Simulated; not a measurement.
An input:

```yaml
crystal:
  lattice:
    - [-1.5514802714, 1.5514802714, 1.5514802714]
    - [1.5514802714, -1.5514802714, 1.5514802714]
    - [1.5514802714, 1.5514802714, -1.5514802714]
  atoms:
    - { symbol: Pt, position: [0.0, 0.0, 0.0] }
hamiltonian:
  xc: lda
  pseudopotentials:
    kind: paw_fr
    paw:
      Pt: "pseudopotentials/Pt.paw"
basis:
  ecutwfc: 420
  fft_grid_basis: typed
kpoints:
  mp_grid: { grid: [14, 14, 14], shift: [0, 0, 0] }
magnetization:
  noncollinear: true
  spin_orbit: true
scf:
  occupations: { method: fermi_dirac, width: 0.1 }
```

and its output:

```
Warning: the record states the generating functional pbe (its physics header spells it `PBE`), which answers neither for hamiltonian.xc's functional nor for the lda family's — results may be inconsistent (PPs are generated against a specific XC)
Engine: dft, aarch64-unknown-linux-gnu
Pseudopotentials: kind: paw_fr
Pseudopotential: Pt, paw_fr, valence charge 18, recommended cutoff 420 eV (normal) 
Functional definition: SPW92
  exchange = slater_x
  correlation = pw_c
non-collinear run that drives no moment, with spin-orbit: no starting moment large enough to seed its density (crystal.atoms[].spin), no starting occupations that ask for one, no magnetisation constraint and no magnetic field, so the semilocal B_xc is pinned to zero
Crystal: 1 atoms, lattice volume = 14.938 Å³
Basis set: ecut = 420 eV, 321 PW (Γ)
Bands: 26, of which v1, the nominal top of the filled ones, is band 18 counted from 1 (17 counted from 0)
Symmetry: 48 space group operations + 48 with time reversal
Magnetic group: BNS 229.141 (UNI 1643), of the structure as read, at distance tolerance 2.5e-5 Å
k-points: 104 of 2744
Projection manifold: j_resolved (fully-relativistic pseudo-atomic orbitals)
Non-local potential: Pt, projectors of the file, l = 0: 3, l = 1: 4, l = 2: 4, l = 3: 2
PAW form: soft (Blöchl's): semilocal exchange-correlation on the pseudo side does not see the compensation charge
PAW frozen core: Pt, regenerated for the run's functional, and the local potential with it (the file was generated under x = pbe(κ = 0.804, μ = 0.2195149727645171), c = pbe(β = 0.06672455060314922))
PAW one-centre angular grid: Pt, 590 points (default); XC on 64 Gauss nodes
Initial density: superposition of atomic densities (chi_scale 0.1, normalization cell)
Initial wavefunctions: pseudopotential atomic-orbital guess
Functional: x = slater, c = lda
SCF iter   1: F=—  HF=-12278.565913 eV  |F-HF|=—  |Δ(HF+E_count)|=         —  Δρ=9.56e-2  dr2=1.14e0  dr2_m=0.00e0 (ungated)  ethr=3.10e-3  |M|=0.00e0 ∫|m|=0.00e0 μB  |m|>n=0.0e0 m-floor=0.0e0 τ_xc=0.0e0  β_m=0.30  ⟨swp⟩=5.9  Hψ=6185  notcnv=0  defer=80
SCF iter   2: F=—  HF=-12278.213630 eV  |F-HF|=—  |Δ(HF+E_count)|=   3.52e-1  Δρ=4.31e-2  dr2=1.53e-1  dr2_m=0.00e0 (ungated)  ethr=3.10e-3  |M|=0.00e0 ∫|m|=0.00e0 μB  |m|>n=0.0e0 m-floor=0.0e0 τ_xc=0.0e0  β_m=0.38  ⟨swp⟩=2.6  Hψ=2498  notcnv=0  defer=240
SCF iter   3: F=—  HF=-12278.162785 eV  |F-HF|=—  |Δ(HF+E_count)|=   5.08e-2  Δρ=1.61e-2  dr2=9.62e-3  dr2_m=0.00e0 (ungated)  ethr=8.49e-4  |M|=0.00e0 ∫|m|=0.00e0 μB  |m|>n=0.0e0 m-floor=0.0e0 τ_xc=0.0e0  β_m=0.61  ⟨swp⟩=2.0  Hψ=2009  notcnv=0  defer=240
SCF iter   4: F=—  HF=-12278.158990 eV  |F-HF|=—  |Δ(HF+E_count)|=   3.79e-3  Δρ=6.89e-4  dr2=4.34e-5  dr2_m=0.00e0 (ungated)  ethr=5.35e-5  |M|=0.00e0 ∫|m|=0.00e0 μB  |m|>n=0.0e0 m-floor=0.0e0 τ_xc=0.0e0  β_m=0.80  ⟨swp⟩=2.0  Hψ=2298  notcnv=0  defer=240
SCF iter   5: F=—  HF=-12278.158980 eV  |F-HF|=—  |Δ(HF+E_count)|=   1.02e-5  Δρ=9.49e-5  dr2=5.15e-7  dr2_m=0.00e0 (ungated)  ethr=2.41e-7  |M|=0.00e0 ∫|m|=0.00e0 μB  |m|>n=0.0e0 m-floor=0.0e0 τ_xc=0.0e0  β_m=0.89  ⟨swp⟩=2.0  Hψ=1837  notcnv=0  defer=240
SCF iter   6: F=-12278.158980 eV  HF=-12278.158980 eV  |F-HF|=8.79e-10  |Δ(HF+E_count)|=   4.70e-8  Δρ=6.32e-6  dr2=2.57e-9  dr2_m=0.00e0 (ungated)  ethr=5.56e-10  |M|=0.00e0 ∫|m|=0.00e0 μB  |m|>n=0.0e0 m-floor=0.0e0 τ_xc=0.0e0  ⟨swp⟩=2.0  Hψ=2718  notcnv=0
SCF 1 converged in 6 iterations: F = -12278.158980 eV  dr2 = 2.57e-9
SCF converged after 6 iterations
Magnetization: |M| = 0.0000 μB,  M = (+0.0000, +0.0000, +0.0000) μB
Absolute magnetization: 0.0000 μB (∫|m|)
  site 0: m = (+0.0000, +0.0000, +0.0000) μB, |m| = 0.0000 μB  (R = 1.11 Å)
Free energy (F): -12278.158980 eV
Harris-Foulkes:  -12278.158980 eV  (|F-HF|=8.79e-10)
Internal energy: -12278.121906 eV  (E = F + TS)
E sigma→0 (E₀):  -12278.140443 eV
Entropy (-TS):   -0.037074 eV (-37.074 meV/atom)
Fermi energy:    23.194345 eV
--- Per-component energies (eV) ---
  E_band       = -135.502794
  E_kinetic    = 639.074301
  E_local      = -1450.575318  (includes V_loc(G=0)·N_el)
  E_nonlocal   = 195.364349
  E_hartree    = 537.084102
  E_xc         = -260.868428
  E_vxc        = -303.413627  (∫ρ·V_xc dr)
  E_paw        = -9202.772051  (= ΣΔE_a)
  E_vpaw       = -290.118937  (= ΣTr[D̂ρ^β])
  E_aug_tail   = 0.000130  (compensation charges beyond the density's cutoff)
  E_ewald      = -2735.901622
  E_core_change = 0.472630  (= ΣΔE_core)
  E_smearing   = -0.037074  (= −TS)
  E_closure    = -0.000000  (closes the sum)
  Σ components = -12278.158980   (vs F -12278.158980, Δ=0.00e0)
```

Timing: the run behind this took 1.7 s of wall time on 2 threads of Arm Neoverse V2. The host was shared, and the program was a development build.
